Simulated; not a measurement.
Theory: DFT PBE, scalar-relativistic, plane waves, PAW. Settings: cutoff 420 eV, Γ-centred meshes spaced at most about 0.3 Å⁻¹, and about 0.25 Å⁻¹ or finer for metals (2π included), Gaussian smearing. No spin polarisation in the final relaxations.

All energies are static (0 K, no zero-point motion).

Two forms of YSb were relaxed alike.

A.

Space group F-43m (No. 216). a = 6.951 Å, b = 6.951 Å, c = 6.951 Å, α = 90.00°, β = 90.00°, γ = 90.00°
| atom | site | symmetry | x | y | z |
| --- | --- | --- | --- | --- | --- |
| Y | 4c | -43m | 0.2500 | 0.2500 | 0.2500 |
| Sb | 4a | -43m | 0.0000 | 0.0000 | 0.0000 |

B.

Space group P4_2/mmc (No. 131). a = 4.305 Å, b = 4.305 Å, c = 8.514 Å, α = 90.00°, β = 90.00°, γ = 90.00°
```csv
atom,site,symmetry,x,y,z
Y,2c,mmm.,0.0000,0.5000,0.0000
Sb,2f,-4m2,0.5000,0.5000,0.2500
```

Problem. Which would you expect to be lower, and how large is the difference?

Solution. A is lower, by 0.36 eV/atom. A has the zinc blende type, space group F-43m (No. 216), 42.0 Å³/atom and a gap of 1.46 eV on its mesh; B has space group P4_2/mmc (No. 131), 39.4 Å³/atom and no gap. The lower one is the more open, so pressure narrows the difference. In A, Y is surrounded by 4 Sb at 3.01 Å; Sb is surrounded by 4 Y at 3.01 Å. In B, around Y lie 4 Sb at 3.03 Å; Sb has 4 Y at 3.03 Å. Both come from invented guesses. The part of the Crystallography Open Database at hand lists YSb in space group No. 225, which no cell shown has.

These runs have no spin–orbit coupling, which can matter for Sb. Kohn–Sham gaps at this level usually fall short of measured ones. The missing spin–orbit coupling can work the other way here. Cells relaxed within their symmetry can be saddle points.

Cost: of two of the runs behind this (PBE cell relaxation; inputs of 2 to 4 atoms), the shorter took 86 s of wall time and the longer 4.1 min, on one thread of Arm Neoverse V1 or Intel Xeon Platinum 8375C (Ice Lake). Launch command: `dft run input.yaml --threads 1 --pin off --max-ram 2048MiB --backend cpu --events-out ev --progress --plain --runs-dir out`. The hosts were shared with other jobs. The program was a development build.
